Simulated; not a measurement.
All numbers below come from DFT PBE, scalar-relativistic, plane waves, PAW, and for the lanthanide a 4f-in-core norm-conserving potential. Several structures of TmO4 were relaxed, and the powder pattern of one of them was computed from 10° to 70° in 2θ (λ = 1.5406 Å; lines under 1 % are left out).

Cu Kα1 powder pattern (kinematic, no thermal factors).
```tsv
2θ (°)	relative intensity
24.68	100
28.09	53
29.50	37
40.15	39
41.19	29
47.70	39
49.51	26
50.61	32
58.08	12
61.23	3
64.06	8
65.57	22
65.74	10
66.48	13
68.69	5
```

**Question.** Which structure gives it?
A.

Space group F-43m (No. 216). a = 6.031 Å, b = 6.031 Å, c = 6.031 Å, α = 90.00°, β = 90.00°, γ = 90.00°
```csv
atom,site,symmetry,x,y,z
Tm,4b,-43m,0.5000,0.0000,0.0000
O,16e,.3m,0.1247,0.1247,0.8753
```

B.

Space group I4/mmm (No. 139). a = 4.488 Å, b = 4.488 Å, c = 6.050 Å, α = 90.00°, β = 90.00°, γ = 90.00°
```json
{"atom": "Tm", "site": "2a", "symmetry": "4/mmm", "x": "0.0000", "y": "0.0000", "z": "0.0000"}
{"atom": "O", "site": "4c", "symmetry": "mmm.", "x": "0.0000", "y": "0.5000", "z": "0.0000"}
{"atom": "O", "site": "4e", "symmetry": "4mm", "x": "0.0000", "y": "0.0000", "z": "0.3948"}
```

C.

Space group R-3m:H (No. 166). a = 3.269 Å, b = 3.269 Å, c = 25.965 Å, α = 90.00°, β = 90.00°, γ = 120.00°
```tsv
atom	site	symmetry	x	y	z
Tm	3a	-3m	0.0000	0.0000	0.0000
O	6c	3m	0.3333	0.6667	0.2926
O	6c	3m	0.0000	0.0000	0.1731
```

**Answer.** B. Its strongest line, at 2θ = 24.68°, has d = λ/(2 sin θ) = 3.605 Å and is the (1 0 1) reflection of the conventional I4/mmm cell with a = 4.488 Å, c = 6.050 Å. The others have their strongest lines at 25.6° (A); 10.2° (C).

The cells needn't be stable.

The lanthanide is trivalent by construction, without f bands, f moments or other valences.
